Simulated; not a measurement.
**Settings compared: CsMnF₃**

Input:

```yaml
crystal:
  lattice:
    - [4.36574707, 0.0, 0.0]
    - [0.0, 4.36574707, 0.0]
    - [0.0, 0.0, 4.36574707]
  atoms:
    - { symbol: Mn, position: [0.0, 0.0, 0.0], spin: 4.2 }
    - { symbol: F, position: [0.5, 0.0, 0.0] }
    - { symbol: F, position: [0.0, 0.5, 0.0] }
    - { symbol: F, position: [0.0, 0.0, 0.5] }
    - { symbol: Cs, position: [0.5, 0.5, 0.5] }
kpoints:
  mp_grid: { grid: [4, 4, 4], shift: [0, 0, 0] }
magnetization:
  spin_polarized: true
scf:
  occupations: { method: fermi_dirac }
hamiltonian:
  pseudopotentials: { kind: paw }
  xc: pbesol
basis:
  ecutwfc: 420
output:
  forces: true
  stress: true
  eigenvalues: true
  write_density: true
  write_potential: true
  elf: true
  volumetric_format: npy
```

Launch command:

```bash
dft run input.yaml --threads 1 --pin off --max-ram 2560MiB --backend cpu --events-out ev --progress --plain --runs-dir out
```

Origin of the cell: a known structure type with other elements, at an estimated volume, so it need not be a known compound.

The smearing width isn't typed, so it takes its default of 0.1 eV.

Output of this run (shortened):

```
Pseudopotentials: kind: paw
Pseudopotential: Mn, paw, valence charge 15, recommended cutoff 420 eV (normal), Mn.paw
Pseudopotential: F, paw, valence charge 7, recommended cutoff 420 eV (normal), F.paw
Pseudopotential: Cs, paw, valence charge 9, recommended cutoff 420 eV (normal), Cs.paw
Functional definition: PBEsol
  exchange = pbesol_x
  correlation = pbesol_c
Crystal: 5 atoms, lattice volume = 83.210 Å³
Basis set: ecut = 420 eV, 1647 PW (Γ), exchange–correlation on 60×60×60 points (8 copies of the dense FFT grid, shifted against one another)
Bands: 30, of which v1, the nominal top of the filled ones, is band 23 counted from 1 (22 counted from 0)
Symmetry: 48 space group operations
Space group: Pm-3m (ITA 221), of the structure as read, at distance tolerance 4.4e-5 Å
Magnetic group: BNS 221.92 (UNI 1594), of the structure as read, at distance tolerance 4.4e-5 Å
k-points: 10 of 64
[… 10 lines left out …]
Initial density: superposition of atomic densities (chi_scale 0.1, normalization cell, long waves kept (reshape's long-wave potential 0.00 eV rms))
Starting moments: Σ|m| = 4.2 μB on 1 of 5 sites
Functional: x = pbesol(κ = 0.804, μ = 0.123457), c = pbesol(β = 0.046)
SCF iter   1: F=—  HF=-11868.423752 eV  Δρ=1.61e-1  dr2=6.71e1  dr2_m=2.16e-1  M=4.214 μB ∫|m|=4.214 μB
SCF iter   2: F=—  HF=-11861.069632 eV  Δρ=5.64e-2  dr2=3.66e0  dr2_m=9.51e-1  M=4.998 μB ∫|m|=4.998 μB  defer=18
SCF iter   3: F=—  HF=-11860.268469 eV  Δρ=3.21e-2  dr2=1.08e0  dr2_m=3.70e-1  M=5.000 μB ∫|m|=5.002 μB  defer=19
SCF iter   4: F=—  HF=-11859.893022 eV  Δρ=7.95e-3  dr2=9.71e-2  dr2_m=3.37e-3  M=5.000 μB ∫|m|=5.006 μB  defer=18
SCF iter   5: F=—  HF=-11859.903602 eV  Δρ=4.72e-3  dr2=2.86e-2  dr2_m=3.45e-3  M=5.000 μB ∫|m|=5.005 μB  defer=17
SCF iter   6: F=—  HF=-11859.904413 eV  Δρ=1.91e-3  dr2=6.78e-3  dr2_m=3.67e-4  M=5.000 μB ∫|m|=5.005 μB  defer=17
SCF iter   7: F=—  HF=-11859.903033 eV  Δρ=8.18e-4  dr2=7.74e-4  dr2_m=2.85e-4  M=5.000 μB ∫|m|=5.004 μB  defer=17
SCF iter   8: F=—  HF=-11859.902857 eV  Δρ=1.74e-4  dr2=4.41e-5  dr2_m=6.65e-6  M=5.000 μB ∫|m|=5.004 μB  defer=17
SCF iter   9: F=—  HF=-11859.902655 eV  Δρ=7.01e-5  dr2=6.21e-6  dr2_m=1.20e-6  M=5.000 μB ∫|m|=5.004 μB  defer=17
SCF iter  10: F=—  HF=-11859.902654 eV  Δρ=1.25e-5  dr2=1.15e-7  dr2_m=2.77e-8  M=5.000 μB ∫|m|=5.004 μB  defer=17
SCF iter  11: F=-11859.902654 eV  HF=-11859.902654 eV  Δρ=2.48e-6  dr2=1.10e-8  dr2_m=2.62e-10  M=5.000 μB ∫|m|=5.004 μB
SCF 1 converged in 11 iterations: F = -11859.902654 eV  dr2 = 1.10e-8
SCF converged after 11 iterations
Magnetization: 5.0000 μB (25.0000 up, 20.0000 down)
Absolute magnetization: 5.0044 μB (∫|ρ↑−ρ↓|, with the PAW one-centre terms)
Spin contamination: 0.0041 ħ² per cell (⟨S²⟩ above its minimum at these occupations)
Per-site moments (μB) at R_I (Å): [(4.243584, 0.900435), (0.066323, 0.900435), (0.066323, 0.900435), (0.066323, 0.900435), (0.001011, 1.273408)]
Free energy (F): -11859.902654 eV
Harris-Foulkes:  -11859.902654 eV  (|F-HF|=8.17e-9)
Internal energy: -11859.902619 eV  (E = F + TS)
E sigma→0 (E₀):  -11859.902637 eV
Entropy (-TS):   -0.000035 eV (-0.007 meV/atom)
Fermi energy:    8.124050 eV
--- Per-component energies (eV) ---
  E_band       = -438.559392
  E_kinetic    = 1057.993456
  E_local      = -4784.017788  (includes V_loc(G=0)·N_el)
  E_nonlocal   = 510.130829
  E_hartree    = 1939.270627
  E_xc         = -518.184842
  E_vxc        = -571.090151  (∫ρ·V_xc dr)
  E_paw        = -6843.557996  (= ΣΔE_a)
  E_vpaw       = -530.121953  (= ΣTr[D̂ρ^β])
  E_aug_tail   = 0.006089  (compensation charges beyond the density's cutoff)
  E_ewald      = -3221.984132
  E_core_change = 0.441138  (= ΣΔE_core)
  E_smearing   = -0.000035  (= −TS)
[… 2 lines left out …]
  atom   1  Mn    -0.000000     0.000000     0.000000
  atom   2  F     -0.000000    -0.000000    -0.000000
  atom   3  F      0.000000     0.000000     0.000000
  atom   4  F      0.000000     0.000000     0.000000
  atom   5  Cs     0.000000    -0.000000    -0.000000
  max |Σ_I F_I| component: 0.0 eV/Å
--- Stress (GPa, compression-positive) ---
       -2.778490      -0.000000       0.000000
       -0.000000      -2.778490      -0.000000
        0.000000      -0.000000      -2.778490
  P = ⅓ Tr σ = -2.7785 GPa (-27.785 kbar)
```

The same input was run again with these changes:

1. `kpoints.mp_grid.grid` [4, 4, 4] → [3, 3, 3]
2. `scf.occupations.method` fermi_dirac → methfessel_paxton; `scf.occupations.width` default → 0.005; `kpoints.mp_grid.grid` [4, 4, 4] → [6, 6, 6]
3. `scf.occupations.method` fermi_dirac → methfessel_paxton; `scf.occupations.width` default → 0.001; `kpoints.mp_grid.grid` [4, 4, 4] → [1, 1, 1]
4. `kpoints.mp_grid.shift` [0, 0, 0] → [0.5, 0.5, 0.5]; `hamiltonian.hubbard` default → { sites: [{ species: Mn, l: d, u_eff: 2.0 }], double_counting: fll }; `scf.occupations.method` fermi_dirac → gaussian; `scf.occupations.width` default → 0.1

| run | end | SCF iterations | P (GPa) | max force component (eV/Å) | gap on mesh (eV) | moment (μB) | ΔE(σ→0) (meV/atom) |
| --- | --- | --- | --- | --- | --- | --- | --- |
| base | converged | 11 | -2.78 | 0.000 | 1.90 | 5.00 | 0 |
| 1 | converged | 11 | -2.77 | 0.000 | 2.37 | 5.00 | 0.49 |
| 2 | converged | 12 | -2.78 | 0.000 | 1.90 | 5.00 | 0.00 |
| 3 | converged | 13 | 7.58 | 0.000 | 4.09 | 5.00 | 650.11 |
| 4 | converged | 12 | -2.27 | 0.000 | 3.68 | 5.00 | – |

Energies are compared only where functional, datasets, charge and starting cell are the same.

Not properties of the system: run 3 (too coarse or loose: `kpoints.mp_grid.grid` = [1, 1, 1]).

Caveats of the base run: one start, so the magnetic state may not be the lowest.

The base run ran for 2.7 s on 1 thread of Intel(R) Xeon(R) 6975P-C (Granite Rapids) (shared host), peak memory 0.44 GiB, from the program's own first density.
